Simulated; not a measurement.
**TmB₄: rattling a relaxed structure**

It was reached by relaxing an invented guess, and it needn't be the stable form of this composition.

Level of theory: DFT PBE, scalar-relativistic, plane waves, PAW, and for the lanthanide a 4f-in-core norm-conserving potential. Cutoff 690 eV; k points 10×10×10 on the computed 5-atom cell (Γ-centred); Gaussian smearing, width 0.10 eV; no spin polarisation.

The cell below (5 atoms, space group Pm-3m (No. 221)) is relaxed within its symmetry.

```
CELL_PARAMETERS angstrom
3.68683 0.00000 0.00000
0.00000 3.68683 0.00000
0.00000 0.00000 3.68683
ATOMIC_POSITIONS crystal
Tm 0.00000 0.00000 0.00000
B 0.50000 0.50000 0.50000
B 0.00000 0.50000 0.50000
B 0.50000 0.00000 0.50000
B 0.50000 0.50000 0.00000
```

For the test a repeat of it with 10 atoms (edges 3.69, 3.69, 7.37 Å) was strained at random (σ = 1.5 % a component), the atoms were moved at random (σ = 0.05 Å), and all was relaxed again on a coarse 6×6×4 mesh (in the run’s order of axes) with 0.20 eV smearing, with no symmetry imposed.

Question: Does it come back?

Answer: It doesn't return. The energy falls by 890 meV/atom on that mesh, the volume changes by -4.9 %, and the end has space group R3m (No. 160) at a loose tolerance. Relaxed again on a 12×12×12 mesh with 0.10 eV smearing, the new structure lies 873 meV/atom below the first (mesh in the axes of the run's cell; the cell below is made exact in the group named). Space group R3m (No. 160), trigonal, a = 4.873 Å, c = 6.952 Å. Tm is surrounded by 7 B at 2.48–2.57 Å and 9 B at 2.73–2.82 Å; B on a site of symmetry 3m is surrounded by 3 B at 1.89 Å, 3 B at 2.08 Å, 1 Tm at 2.57 Å and 3 Tm at 2.82 Å; around B on a site of symmetry m lie 2 B at 1.70 Å, 1 B at 1.89 Å, 1 B at 2.08 Å, 2 Tm at 2.48 Å and 2 Tm at 2.73–2.78 Å.

```xyz
5
Lattice="2.4366 1.4068 2.3173 -2.4366 1.4068 2.3173 0.0000 -2.8136 2.3173" Properties=species:S:1:pos:R:3 pbc="T T T"
Tm    0.0000    0.0000    0.3184
B     0.0000    0.0000    2.8897
B    -0.8495    0.4905    4.7268
B     0.0000   -0.9809    4.7268
B     0.8495    0.4905    4.7268
```

The lanthanide is trivalent by construction, without f bands, f moments or other valences.

Wall time of the runs, where recorded: PBE single point (10 atoms), 11 s; PBE cell relaxation (3 runs, 5 to 10 atoms), 25 s to 9.3 min each. They ran on one thread of Arm Neoverse V1. Launch command: `dft run input.yaml --threads 1 --pin off --max-ram 2560MiB --backend cpu --events-out ev --progress --plain --runs-dir out`. Each time covers all that its run computed. The hosts were shared, and the program was a development build.
